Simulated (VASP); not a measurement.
# Ga2P (Fmmm) in VASP: single point with PBE

Aim: the single point of Ga2P with PBE.

Everything below comes from runs of VASP 6.6.1. Logs are shortened: lines on timing, memory, paths and dates and some standing lists are left out, and cuts for length are marked.

## (1) The crystal as given

It takes space group Fmmm (No. 69, orthorhombic). The conventional cell has a = 5.255 Å, b = 6.502 Å, c = 7.606 Å, α = 90.00°, β = 90.00°, γ = 90.00°. Around Ga (site symmetry 2/m) lie 2 P at 2.50 Å and 2 Ga at 2.63 Å. P (site symmetry mmm) is surrounded by 4 Ga at 2.50 Å.

The cell was built by a generator and needn't be a form met in nature.

## (2) Single point, PBE

INCAR reads:

```
SYSTEM = Ga2P
ALGO     = Fast           ! electronic algorithm
EDIFF    = 1E-6           ! SCF threshold, eV
ENCUT    = 520            ! plane-wave cutoff, eV
GGA      = PE             ! functional
ISIF     = 2              ! what is computed and relaxed
ISMEAR   = 0              ! smearing method
LASPH    = .TRUE.         ! aspherical terms in the spheres
LCHARG   = .FALSE.        ! write CHGCAR
LREAL    = .FALSE.        ! projectors in reciprocal space
LWAVE    = .FALSE.        ! write WAVECAR
NBANDS   = 22             ! bands
NELM     = 100            ! most SCF steps
PREC     = Accurate       ! precision mode
SIGMA    = 0.1            ! smearing width, eV
```

KPOINTS reads:

```
k-points
0
G
  14 14 14
  0 0 0
```

POSCAR reads:

```
Ga2P
1.0
    0.0000000000      3.2508269066      3.8028866941
    2.6275857737      0.0000000000      3.8028866941
    2.6275857737      3.2508269066      0.0000000000
Ga P
2 1
Direct
    0.0000000000      0.5000000000      0.5000000000
    0.5000000000      0.0000000000      0.0000000000
    0.5000000000      0.5000000000      0.5000000000
```

Potentials or basis: VASP PAW PBE potentials, release 64 (Ga_d, P).

On the command line:

```console
cat potpaw_PBE.64/Ga_d/POTCAR potpaw_PBE.64/P/POTCAR > POTCAR
mpirun -np 1 vasp_std > vasp.out
```

OUTCAR:

```text
SYSTEM = Ga2P
   EDIFF = 1E-6
   ENCUT = 520
   GGA = PE
   ISIF = 2
   ISMEAR = 0
   LASPH = .TRUE.
   LREAL = .FALSE.
   NELM = 100
   PREC = Accurate

 ion  position               nearest neighbor table
   1  0.000  0.500  0.500-   3 2.50   3 2.50   2 2.63   2 2.63
   2  0.500  0.000  0.000-   3 2.50   3 2.50   1 2.63   1 2.63
   3  0.500  0.500  0.500-   1 2.50   2 2.50   2 2.50   1 2.50

  LATTYP: Found a face centered orthorhombic cell.
 ALAT       =     5.2551715474
 B/A-ratio  =     1.2371915464
 C/A-ratio  =     1.4472930749

  Lattice vectors:

 A1 = (   0.0000000000,   3.2508269066,   3.8028866941)
 A2 = (   2.6275857737,   0.0000000000,   3.8028866941)
 A3 = (   2.6275857737,   3.2508269066,   0.0000000000)

Analysis of symmetry for initial positions (statically):
=====================================================================
 Subroutine PRICEL returns:
 Original cell was already a primitive cell.

 Routine SETGRP: Setting up the symmetry group for a
 face centered orthorhombic supercell.

 Subroutine GETGRP returns: Found  8 space group operations
 (whereof  8 operations were pure point group operations)
 out of a pool of  8 trial point group operations.

The static configuration has the point symmetry D_2h.

Analysis of symmetry for dynamics (positions and initial velocities):
=====================================================================
 Subroutine PRICEL returns:
 Original cell was already a primitive cell.

 Routine SETGRP: Setting up the symmetry group for a
 face centered orthorhombic supercell.

 Subroutine GETGRP returns: Found  8 space group operations
 (whereof  8 operations were pure point group operations)
 out of a pool of  8 trial point group operations.

The dynamic configuration has the point symmetry D_2h.

 Subroutine INISYM returns: Found  8 space group operations
 (whereof  8 operations are pure point group operations),
 and found     1 'primitive' translations

----------------------------------------------------------------------------------------

                                     Primitive cell

  volume of cell :      64.9672

  direct lattice vectors                    reciprocal lattice vectors
     0.000000000  3.250826907  3.802886694    -0.190288745  0.153807020  0.131479068
     2.627585774  0.000000000  3.802886694     0.190288745 -0.153807020  0.131479068
     2.627585774  3.250826907  0.000000000     0.190288745  0.153807020 -0.131479068

  length of vectors
     5.002981390  4.622353752  4.179962030     0.277764561  0.277764561  0.277764561

  position of ions in fractional coordinates (direct lattice)
     0.000000000  0.500000000  0.500000000
     0.500000000  1.000000000  0.000000000
     0.500000000  0.500000000  0.500000000

  ion indices of the primitive-cell ions
   primitive index   ion index
                 1           1
                 2           2
                 3           3

----------------------------------------------------------------------------------------

 KPOINTS: k-points

Automatic generation of k-mesh.
 Grid dimensions read from file:
 generate k-points for:   14   14   14

 Generating k-lattice:

  Cartesian coordinates                     Fractional coordinates (reciprocal lattice)
    -0.013592053  0.010986216  0.009391362     0.071428571 -0.000000000  0.000000000
     0.013592053 -0.010986216  0.009391362    -0.000000000  0.071428571  0.000000000
     0.013592053  0.010986216 -0.009391362     0.000000000  0.000000000  0.071428571

  Length of vectors
     0.019840326  0.019840326  0.019840326

  Shift w.r.t. Gamma in fractional coordinates (k-lattice)
     0.000000000  0.000000000  0.000000000

 Subroutine IBZKPT returns following result:
 ===========================================

 Found    428 irreducible k-points:

 Following reciprocal coordinates:
            Coordinates               Weight
  0.000000  0.000000  0.000000      1.000000
  0.071429  0.000000  0.000000      8.000000
  0.142857  0.000000  0.000000      8.000000
  0.214286  0.000000  0.000000      8.000000
  0.285714  0.000000  0.000000      8.000000
  0.357143  0.000000  0.000000      8.000000
[... 16 lines left out ...]
  0.214286  0.142857 -0.000000      8.000000
  0.285714  0.142857  0.000000      8.000000
 [... further k-points ...]
   k-points           NKPTS =    428   k-points in BZ     NKDIM =    428   number of bands    NBANDS=     22
   number of dos      NEDOS =    301   number of ions     NIONS =      3
   total plane-waves  NPLWV =  46080
   dimension x,y,z NGX =    40 NGY =   36 NGZ =   32
   dimension x,y,z NGXF=    80 NGYF=   72 NGZF=   64
   ions per type =               2   1
   NGX,Y,Z   is equivalent  to a cutoff of  13.29, 12.95, 12.73 a.u.
   NGXF,Y,Z  is equivalent  to a cutoff of  26.58, 25.90, 25.45 a.u.
 SYSTEM =  Ga2P
   PREC   = accura    normal or accurate (medium, high low for compatibility)
   ISTART =      0    job   : 0-new  1-cont  2-samecut
   ICHARG =      2    charge: 1-file 2-atom 10-const
   ISPIN  =      1    spin polarized calculation?
   LNONCOLLINEAR =      F non collinear calculations
   LSORBIT =      F    spin-orbit coupling
   LASPH  =      T    aspherical Exc in radial PAW
   ENCUT  =  520.0 eV  38.22 Ry    6.18 a.u.   9.30  8.59  7.77*2*pi/ulx,y,z
   NELM   =    100;   NELMIN=  2; NELMDL= -5     # of ELM steps
   EDIFF  = 0.1E-05   stopping-criterion for ELM
   LREAL  =      F    real-space projection
   EDIFFG = 0.1E-04   stopping-criterion for IOM
   NSW    =      0    number of steps for IOM
   IBRION =     -1    ionic relax: 0-MD 1-quasi-New 2-CG
   NFREE  =      0    steps in history (QN), initial steepest desc. (CG)
   ISIF   =      2    stress and relaxation
   ISYM   =      2    0-nonsym 1-usesym 2-fastsym
   POTIM  = 0.5000    time-step for ionic-motion
   TEBEG  =    0.0;   TEEND  =   0.0 temperature during run
   PSTRESS=    0.0 pullay stress
   NELECT =      31.0000    total number of electrons
   NUPDOWN=      -1.0000    fix difference up-down
   EMIN   =  10.00;   EMAX   =-10.00  energy-range for DOS
   EFERMI =   0.00;   METHOD = LEGACY
   ISMEAR =     0;   SIGMA  =   0.10  broadening in eV -4-tet -1-fermi 0-gaus
   EFERMI_NEDOS =   21; number of points for ismear=-14 and -15
   IALGO  =     68    algorithm
   IMIX   =      4    mixing-type and parameters
     AMIX     =   0.40;   BMIX     =  1.00
     AMIX_MAG =   1.60;   BMIX_MAG =  1.00
  volume/ion in A,a.u.               =      21.66       146.14
  Fermi-wavevector in a.u.,A,eV,Ry     =   1.279275  2.417480 22.266551  1.636545
  Thomas-Fermi vector in A             =   2.411770
   LORBIT       =      0    0 simple, 1 ext, 2 COOP (PROOUT), +10 PAW based schemes
   GGA     = PE    functional components
   LHFCALC =     F    Hartree Fock is set to
   AEXX    =    0.0000 exact exchange contribution
   IVDW    =     0    specifies the selected vdW correction
   LEPSILON=     F    determine dielectric tensor
   LRPA    =     F    only Hartree local field effects (RPA)
 non-spin polarized calculation
 RMM-DIIS sequential band-by-band and
 Gauss-broadening in eV      SIGMA  =   0.10
  energy-cutoff  :      520.00
  volume of cell :       64.97
 maximum number of plane-waves:      1766
 NGX is ok and might be reduce to    40
   NGX = 19   NGY = 17   NGZ = 15

 number of electron      30.9999997 magnetization

 Free energy of the ion-electron system (eV)
  ---------------------------------------------------
  ext. energy  EPLUGINS =         0.00000000
  ---------------------------------------------------
  free energy    TOTEN  =       -10.30121331 eV

  energy without entropy =      -10.29586726  energy(sigma->0) =      -10.29854028

 E-fermi :   4.4310     XC(G=0):  -9.8925

 val. band max:        4.4283369085   @ k =   0.3571   0.1429   0.2143
 cond. band min:       4.4382858389   @ k =  -0.3571  -0.0000   0.1429
 fundamental gap:      0.0099489304
 Fermi energy:         4.4310337858

 k-point     1 :       0.0000    0.0000    0.0000
  band No.  band energies     occupation
      1     -10.8276      2.00000
      2     -10.6482      2.00000
      3     -10.6436      2.00000
      4     -10.6066      2.00000
      5     -10.5907      2.00000
      6     -10.5310      2.00000
[... 14 lines left out ...]
     21       9.0101      0.00000
     22       9.3211      0.00000

 k-point     2 :       0.0714    0.0000    0.0000
  band No.  band energies     occupation
      1     -10.8208      2.00000
      2     -10.6461      2.00000
      3     -10.6399      2.00000
      4     -10.6038      2.00000
      5     -10.5887      2.00000
      6     -10.5319      2.00000
[... 14 lines left out ...]
     21       9.3621      0.00000
     22       9.6263      0.00000

 k-point     3 :       0.1429    0.0000    0.0000
  band No.  band energies     occupation
      1     -10.8006      2.00000
      2     -10.6402      2.00000
      3     -10.6290      2.00000
      4     -10.5956      2.00000
      5     -10.5828      2.00000
      6     -10.5344      2.00000
[... 14 lines left out ...]
     21      10.0139      0.00000
     22      10.3712      0.00000

 k-point     4 :       0.2143    0.0000    0.0000
  band No.  band energies     occupation
      1     -10.7681      2.00000
      2     -10.6315      2.00000
      3     -10.6116      2.00000
      4     -10.5824      2.00000
      5     -10.5732      2.00000
      6     -10.5386      2.00000
[... 14 lines left out ...]
     21      10.6384      0.00000
     22      11.4891      0.00000

 k-point     5 :       0.2857    0.0000    0.0000
  band No.  band energies     occupation
      1     -10.7244      2.00000
      2     -10.6211      2.00000
      3     -10.5892      2.00000
      4     -10.5658      2.00000
      5     -10.5602      2.00000
      6     -10.5443      2.00000
[... 417 lines left out ...]
 k-point    22 :       0.1429    0.1429    0.0000
  band No.  band energies     occupation
      1     -10.8237      2.00000
      2     -10.6446      2.00000
      3     -10.6317      2.00000
      4     -10.6032      2.00000
      5     -10.5864      2.00000
      6     -10.5350      2.00000
[... 14 lines left out ...]
     21       9.9491      0.00000
     22      10.3973      0.00000

 k-point    23 :       0.2143    0.1429   -0.0000
  band No.  band energies     occupation
      1     -10.8154      2.00000
      2     -10.6415      2.00000
      3     -10.6227      2.00000
      4     -10.5989      2.00000
      5     -10.5825      2.00000
      6     -10.5377      2.00000
[... 14 lines left out ...]
     21      10.5485      0.00000
     22      11.1175      0.00000

 k-point    24 :       0.2857    0.1429    0.0000
  band No.  band energies     occupation
      1     -10.7940      2.00000
      2     -10.6314      2.00000
      3     -10.6120      2.00000
      4     -10.5895      2.00000
      5     -10.5747      2.00000
      6     -10.5423      2.00000
[... 14 lines left out ...]
     21      11.2315      0.00000
     22      11.3800      0.00000

 [... further k-points ...]

------------------------ aborting loop because EDIFF is reached ----------------------------------------

  FORCE on cell =-STRESS in cart. coord.  units (eV):
  Direction    XX          YY          ZZ          XY          YZ          ZX
  --------------------------------------------------------------------------------------
  -------------------------------------------------------------------------------------
  Total        0.0311871      0.0243352      0.0224478      0.0000000      0.0000000      0.0000000
  in kB        0.7691150      0.6001377      0.5535913      0.0000000      0.0000000      0.0000000
  external PRESSURE =       0.6409480 kB  Pullay stress =       0.0000000 kB

 VOLUME and BASIS-vectors are now :
 -----------------------------------------------------------------------------
  energy-cutoff  :      520.00
  volume of cell :       64.97
      direct lattice vectors                 reciprocal lattice vectors
     0.000000000  3.250826907  3.802886694    -0.190288745  0.153807020  0.131479068
     2.627585774  0.000000000  3.802886694     0.190288745 -0.153807020  0.131479068
     2.627585774  3.250826907  0.000000000     0.190288745  0.153807020 -0.131479068

 POSITION                                       TOTAL-FORCE (eV/Angst)
 -----------------------------------------------------------------------------------
      2.62759      1.62541      1.90144         0.000000      0.000000      0.000000
      0.00000      1.62541      1.90144        -0.000000     -0.000000      0.000000
      2.62759      3.25083      3.80289        -0.000000      0.000000     -0.000000
 -----------------------------------------------------------------------------------
    total drift:                               -0.000000     -0.000000      0.000000

  FREE ENERGIE OF THE ION-ELECTRON SYSTEM (eV)
  ---------------------------------------------------
  free  energy   TOTEN  =       -10.3012133091 eV

  energy  without entropy=      -10.2958672600  energy(sigma->0) =      -10.29854028
```

It took 4.7 min on 1 thread of Intel Xeon 6975P-C (Granite Rapids), shared host; peak memory 0.61 GiB.

Results:

```
Free energy            : -10.3012 eV
Pressure               : 0.1 GPa
Band gap on the k mesh : none (metal or under the smearing width)
```
